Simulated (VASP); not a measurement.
# VASP inputs for GeS (zincblende)

INCAR

```
NSW = 40
GGA = PS
ISMEAR = -1
SIGMA = 0.02
ENCUT = 600
LASPH = .TRUE.
LREAL = .FALSE.
ISIF = 3
LWAVE = .FALSE.
IBRION = 2
LCHARG = .FALSE.
EDIFFG = -5E-3
NBANDS = 17
PREC = Accurate
EDIFF = 1E-7
NELM = 120
```

KPOINTS

```
KPOINTS created by Atomic Simulation Environment
0
Gamma
6 6 6
0 0 0
```

POSCAR

```
Ge S
 1.0000000000000000
    -0.0000000000000000    3.0487925040133943    3.0487925040133943
     3.0487925040133943   -0.0000000000000000    3.0487925040133943
     3.0487925040133943    3.0487925040133943   -0.0000000000000000
 Ge  S
   1   1
Cartesian
 -0.0000000000000000 -0.0000000000000000  0.0000000000000000
  1.5243962520066969  1.5243962520066969  1.5243962520066969
```

VASP ran with the recommended PBE PAW datasets (20 valence electrons in the cell).

**Question.** Estimate the main results of this run.

**Answer.** relaxed cell vector lengths 4.236, 4.236, 4.236 Å; relaxed cell volume 53.77 Å³.

Run time: the PBEsol relaxation behind this (2 atoms in its input) took 8.9 s (wall time) on one MPI rank of Intel Xeon 6975P-C. Launch command: `mpirun -np 1 vasp_std`. The host was shared, so the time is rough.
